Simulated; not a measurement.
# BP: a single-point run

Wanted: a converged single-point run for BP, and a check of what comes out. The structure is shown as the input types it. The cell is built on a prototype (CsCl type) and needn't be the phase found in nature.

Method: density functional or hybrid calculation with the settings of its input, plane waves.

10 further runs of the same task are left out: 6 for a known fault of the program, 4 that didn't finish.

## (1) The starting structure

The structure is cubic, space group Pm-3m (No. 221). The conventional cell has a = 2.708 Å, b = 2.708 Å, c = 2.708 Å, α = 90.00°, β = 90.00°, γ = 90.00°. B (site symmetry m-3m) is surrounded by 8 P at 2.35 Å. Around P (site symmetry m-3m) lie 8 B at 2.35 Å.

Structure file:

```cif
data_structure
_symmetry_space_group_name_H-M 'Pm-3m'
_symmetry_Int_Tables_number 221
_cell_length_a 2.7081
_cell_length_b 2.7081
_cell_length_c 2.7081
_cell_angle_alpha 90.000
_cell_angle_beta 90.000
_cell_angle_gamma 90.000
_cell_volume 19.86
loop_
_atom_site_label
_atom_site_type_symbol
_atom_site_symmetry_multiplicity
_atom_site_Wyckoff_symbol
_atom_site_fract_x
_atom_site_fract_y
_atom_site_fract_z
_atom_site_occupancy
B1 B 1 a 0.00000 0.00000 0.00000 1
P1 P 1 b 0.50000 0.50000 0.50000 1
```

## (2) Input and run

File input.yaml:

```yaml
crystal:
  lattice:
    - [2.7080526438, 0.0, 0.0]
    - [0.0, 2.7080526438, 0.0]
    - [0.0, 0.0, 2.7080526438]
  atoms:
    - { symbol: B, position: [0.0, 0.0, 0.0] }
    - { symbol: P, position: [0.5, 0.5, 0.5] }
kpoints:
  mp_grid: { grid: [6, 6, 6] }
hamiltonian:
  xc: r2scan
scf:
  occupations: { method: gaussian, width: 4 }
  n_extra_bands: 4
output:
  forces: true
  stress: true
  eigenvalues: true
```

Launch:

```sh
dft run input.yaml --threads 4 --pin off --max-ram 3686MiB --backend cpu --events-out ev --progress --plain --runs-dir out
```

Output:

```text
Warning: RAYON_NUM_THREADS=4 ignored (pool sized by the plan → 4); use --threads N
scf.n_extra_bands = 4 over 4 filled bands (N_el = 8.0): the run solves 8 bands
Engine: dft, x86_64-unknown-linux-gnu
Pseudopotentials: kind: paw
Pseudopotential: B, paw, valence charge 3, recommended cutoff 500 eV (meta_gga), B.paw
Pseudopotential: P, paw, valence charge 5, recommended cutoff 500 eV (meta_gga), P.paw
Functional definition: r2SCAN
  parameter k0 = 0.174
  parameter k1 = 0.065
  parameter a1 = 4.9479
  exchange = r2scan_x(k0 = k0, k1 = k1, a1 = a1)
  correlation = r2scan_c
Crystal: 2 atoms, lattice volume = 19.860 Å³
Basis set: ecut = 500 eV, 485 PW (Γ), exchange–correlation on 80×80×80 points (64 copies of the dense FFT grid, shifted against one another)
Bands: 8, of which v1, the nominal top of the filled ones, is band 4 counted from 1 (3 counted from 0)
Symmetry: 48 space group operations
Space group: Pm-3m (ITA 221), of the structure as read, at distance tolerance 2.7e-5 Å
k-points: 20 of 216
Non-local potential: B, projectors of the file, l = 0: 2, l = 1: 2, l = 2: 1
Non-local potential: P, projectors of the file, l = 0: 2, l = 1: 2, l = 2: 2
PAW form: soft (Blöchl's): semilocal exchange-correlation on the pseudo side does not see the compensation charge
PAW frozen core: B, regenerated for the run's functional (the file was generated under x = pbe(κ = 0.804, μ = 0.2195149727645171), c = pbe(β = 0.06672455060314922))
PAW frozen core: P, regenerated for the run's functional (the file was generated under x = pbe(κ = 0.804, μ = 0.2195149727645171), c = pbe(β = 0.06672455060314922))
PAW one-centre angular grid: B, 302 points (default); XC on 160 Gauss nodes
PAW one-centre angular grid: P, 302 points (default); XC on 160 Gauss nodes
Initial density: superposition of atomic densities (neutral atoms: chi_scale 0, normalization atom), corrected by the library's trained network
Initial wavefunctions: pseudopotential atomic-orbital guess
Functional: x = r2scan, c = r2scan; τ floored in thin density (d = 2e-4 eV/Å³)
SCF iter   1: F=—  HF=-915.259650 eV  |F-HF|=—  |Δ(HF+E_count)|=         —  Δρ=3.08e-3  dr2=7.95e-4  dr2_τ=4.94e-2  ethr=1.77e-3  ⟨swp⟩=4.2  Hψ=1098  notcnv=0
preconditioner: auto → none  [metal: Δε(μ)=0.149 eV  Ē_g=12.383 eV  σ=4.000 eV  W_gap=0.02  n_scr=6 (ndim 8)  ℏωp=23.6 eV  f_vac=0.000  D(μ)=0.69/eV (n_scr^D=6)  sad-step TF]
SCF iter   2: F=—  HF=-915.297059 eV  |F-HF|=—  |Δ(HF+E_count)|=   3.74e-2  Δρ=2.58e-3  dr2=5.23e-4  dr2_τ=2.52e-5  ethr=9.94e-6  ⟨swp⟩=2.0  Hψ=479  notcnv=0
SCF iter   3: F=—  HF=-915.298571 eV  |F-HF|=—  |Δ(HF+E_count)|=   1.51e-3  Δρ=6.76e-4  dr2=9.06e-5  dr2_τ=1.07e-5  ethr=6.54e-6  ⟨swp⟩=2.0  Hψ=281  notcnv=0
SCF iter   4: F=—  HF=-915.298557 eV  |F-HF|=—  |Δ(HF+E_count)|=   1.36e-5  Δρ=3.77e-4  dr2=1.24e-5  dr2_τ=2.17e-6  ethr=1.13e-6  ⟨swp⟩=2.2  Hψ=267  notcnv=0
SCF iter   5: F=—  HF=-915.298597 eV  |F-HF|=—  |Δ(HF+E_count)|=   3.96e-5  Δρ=6.01e-5  dr2=4.23e-7  dr2_τ=4.22e-8  ethr=1.55e-7  ⟨swp⟩=2.0  Hψ=286  notcnv=0
SCF iter   6: F=-915.298598 eV  HF=-915.298598 eV  |F-HF|=1.64e-8  |Δ(HF+E_count)|=   1.08e-6  Δρ=1.26e-5  dr2=1.69e-8  dr2_τ=2.08e-9  ethr=1.25e-9  ⟨swp⟩=4.8  Hψ=772  notcnv=0
SCF 1 converged in 6 iterations: F = -915.298598 eV  dr2 = 1.69e-8
SCF converged after 6 iterations
Free energy (F): -915.298598 eV
Harris-Foulkes:  -915.298598 eV  (|F-HF|=1.64e-8)
Internal energy: -909.757575 eV  (E = F + TS)
E sigma→0 (E₀):  -912.528087 eV
Entropy (-TS):   -5.541023 eV (-2770.511 meV/atom)
Fermi energy:    12.430275 eV
--- Per-component energies (eV) ---
  E_band       = 45.973543
  E_kinetic    = 118.625858
  E_local      = -10.859928  (includes V_loc(G=0)·N_el)
  E_nonlocal   = 45.196859
  E_hartree    = 2.209560
  E_xc         = -89.007542
  E_vxc        = -106.750599  (∫ρ·V_xc dr)
  E_paw        = -655.373526  (= ΣΔE_a)
  E_vpaw       = -10.296331  (= ΣTr[D̂ρ^β])
  E_aug_tail   = -0.000001  (compensation charges beyond the density's cutoff)
  E_vtau       = 5.638645  (kinetic-family band-sum trace: ∫τ·v_τ [+ j·A + Jᵃ·Aᵃ] dr)
  E_ewald      = -320.439571
  E_core_change = -0.109284  (= ΣΔE_core)
  E_smearing   = -5.541023  (= −TS)
  E_closure    = 0.000000  (closes the sum)
  Σ components = -915.298598   (vs F -915.298598, Δ=0.00e0)
--- Forces (eV/Å), atoms counted from 1 ---
  atom   1  B     -0.00000000    -0.00000000     0.00000000
  atom   2  P      0.00000000     0.00000000     0.00000000
  max |Σ_I F_I| component: 3.12e-31 eV/Å
--- Stress (GPa, compression-positive) ---
       16.515981       0.000000       0.000000
        0.000000      16.515981       0.000000
        0.000000       0.000000      16.515981
  P = ⅓ Tr σ = 16.5160 GPa (165.160 kbar)
--- Band table (eV; the first three rows and the last of 20) ---
  k-point 0: bands = ["-5.8891", "11.2665", "11.2665", "11.2665", "15.0166", "16.9887", "16.9887", "24.3329"]
  k-point 1: bands = ["-5.3500", "7.5502", "11.7837", "11.7837", "15.7742", "17.5094", "20.9852", "22.5496"]
  k-point 2: bands = ["-3.7692", "3.0215", "13.3175", "13.3175", "16.8942", "18.9406", "19.0993", "19.0993"]
  k-point 19: bands = ["6.6686", "8.3470", "8.3470", "8.3470", "9.1720", "9.1720", "9.1720", "10.7313"]
```

Run time: 1.2 s. Hardware: 4 threads of an x86-64 CPU, shared host; peak memory 0.32 GiB.

## (3) Can this be trusted?

The program finished normally. It gives a pressure of 17 GPa, which is large; a structure far from rest gives such values too, whatever the setting.

In the input, scf.occupations.width is 4. Occupations are smeared over electronvolts, wider than many features of the bands.

To check: set scf.occupations.width to 0.2.

## (4) Second run, to compare

input.yaml, as its differences from that of step 2:

```diff
@@ -13,3 +13,3 @@
 scf:
-  occupations: { method: gaussian, width: 4 }
+  occupations: { method: gaussian, width: 0.2 }
   n_extra_bands: 4
```

Launch:

```sh
dft run input.yaml --threads 4 --pin off --max-ram 3686MiB --backend cpu --events-out ev --progress --plain --runs-dir out
```

Excerpt of the output:

```text
[...]
Basis set: ecut = 500 eV, 485 PW (Γ), exchange–correlation on 80×80×80 points (64 copies of the dense FFT grid, shifted against one another)
[...]
k-points: 20 of 216
[...]
SCF iter   1: F=—  HF=-912.415243 eV  |F-HF|=—  |Δ(HF+E_count)|=         —  Δρ=8.96e-3  dr2=1.98e-2  dr2_τ=3.39e-2  ethr=1.77e-3  ⟨swp⟩=5.2  Hψ=1236  notcnv=0
preconditioner: auto → none  [metal: Δε(μ)=0.149 eV  Ē_g=12.383 eV  σ=0.200 eV  W_gap=0.38  n_scr=6 (ndim 8)  ℏωp=23.6 eV  f_vac=0.000  D(μ)=1.00/eV (n_scr^D=6)  sad-step TF]
SCF iter   2: F=—  HF=-912.439726 eV  |F-HF|=—  |Δ(HF+E_count)|=   2.45e-2  Δρ=4.46e-3  dr2=3.76e-3  dr2_τ=6.33e-5  ethr=2.47e-4  ⟨swp⟩=2.2  Hψ=405  notcnv=0
[...]
SCF iter   5: F=-912.439577 eV  HF=-912.439577 eV  |F-HF|=1.57e-7  |Δ(HF+E_count)|=   3.85e-7  Δρ=2.25e-5  dr2=4.61e-8  dr2_τ=4.90e-9  ethr=1.89e-8  ⟨swp⟩=2.1  Hψ=238  notcnv=0
SCF iter   6: F=-912.439577 eV  HF=-912.439577 eV  |F-HF|=2.45e-8  |Δ(HF+E_count)|=   1.71e-7  Δρ=8.11e-6  dr2=5.62e-9  dr2_τ=3.39e-10  ethr=5.76e-10  ⟨swp⟩=2.4  Hψ=590  notcnv=0
[...]
SCF converged after 6 iterations
Free energy (F): -912.439577 eV
[...]
E sigma→0 (E₀):  -912.430160 eV
[...]
Fermi energy:    12.450883 eV
[...]
  P = ⅓ Tr σ = 3.7421 GPa (37.421 kbar)
[...]
```

Run time: 1 s. Hardware: 4 threads of an x86-64 CPU, shared host; peak memory 0.32 GiB.

```tsv
run	ending	energy change	pressure (GPa)	gap (eV)	force (eV/Å)	cycles	time
first try	converged	-49.0 meV/atom (σ→0)	16.5	0.00	0.00	6	1.2 s
second try	converged	0	3.7	0.00	0.00	6	1 s
```

## (5) What came out

```
                           quantity                      value
                          first try    converged, 6 SCF cycles
                 fault in the input      smearing far too wide
                         second try    converged, 6 SCF cycles
energy (zero set by the potentials)               -912.4396 eV
                           pressure                   3.74 GPa
                    gap on the mesh  none (metal on this mesh)
                      largest force                 0.000 eV/Å
```

Both runs converge, but the first lies -49.0 meV/atom from the second (σ→0 energies, a poor extrapolation at such a width); on mending, the pressure goes from 16.5 to 3.7 GPa. The second, on usual settings, is the one to trust of the two, though its own convergence isn't tested here.
